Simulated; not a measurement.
## LaZn, a slab in vacuum

```
CELL_PARAMETERS angstrom
3.71224 0.00000 0.00000
-0.00370 -5.24360 0.00000
0.00000 0.00000 27.74007
ATOMIC_POSITIONS crystal
La 0.00592 0.29252 0.30642
La 0.04363 0.73859 0.40047
La 0.96923 0.29284 0.48932
La 0.04525 0.76260 0.59106
La 0.98015 0.20603 0.67796
Zn 0.54159 0.77594 0.30823
Zn 0.49441 0.24266 0.39875
Zn 0.51501 0.71181 0.49030
Zn 0.53813 0.22434 0.59192
Zn 0.48243 0.69476 0.69358
```

Level: r2SCAN, dipole correction along c, no spin polarisation; 500 eV; 5×4×1 (shifted by 0.5, 0.5, 0 steps) mesh; fermi-dirac occupations (width 0.1161 eV); the program, fixed geometry.

- Forces: The largest is on La3: 1.91 eV/Å, components (0.46, 1.75, 0.60). It makes 151° with the line to a nearest neighbour, Zn8 at 2.77 Å, pointing away from it.
- Formation energy: -0.04 eV an atom against the elements' usual phases (free molecules for gases, crystals otherwise, with no correction for O₂ or N₂), too near zero to call. Relaxing would lower it.
- Electronic structure: It is a metal, with about 8.3 states/eV a cell as the mean within 0.25 eV of the Fermi level, mostly La d (71 %).
- Contacts: La–Zn at 2.77 Å: least valence density 0.27 e/Å³ and ELF 0.20 there. La–La at 3.36 Å: least valence density 0.12 e/Å³ and ELF 0.05 there. Zn–Zn at 3.51 Å: least valence density 0.12 e/Å³ and ELF 0.51 there. Both are smooth PAW fields, read partly inside the augmentation spheres.

Origin: a slab in vacuum, so it need not be a known compound. Caveats: the exchange-correlation potential is rough where the density is thin; the k mesh is coarse if the cell is a metal; atoms or cell far from equilibrium; stress is the mean over slab and vacuum; f levels without a U or exact exchange are poorly placed.

Cost: the run behind this (10 atoms in its input) took 3.4 min on 2 threads (processor not recorded). The program was a development build.
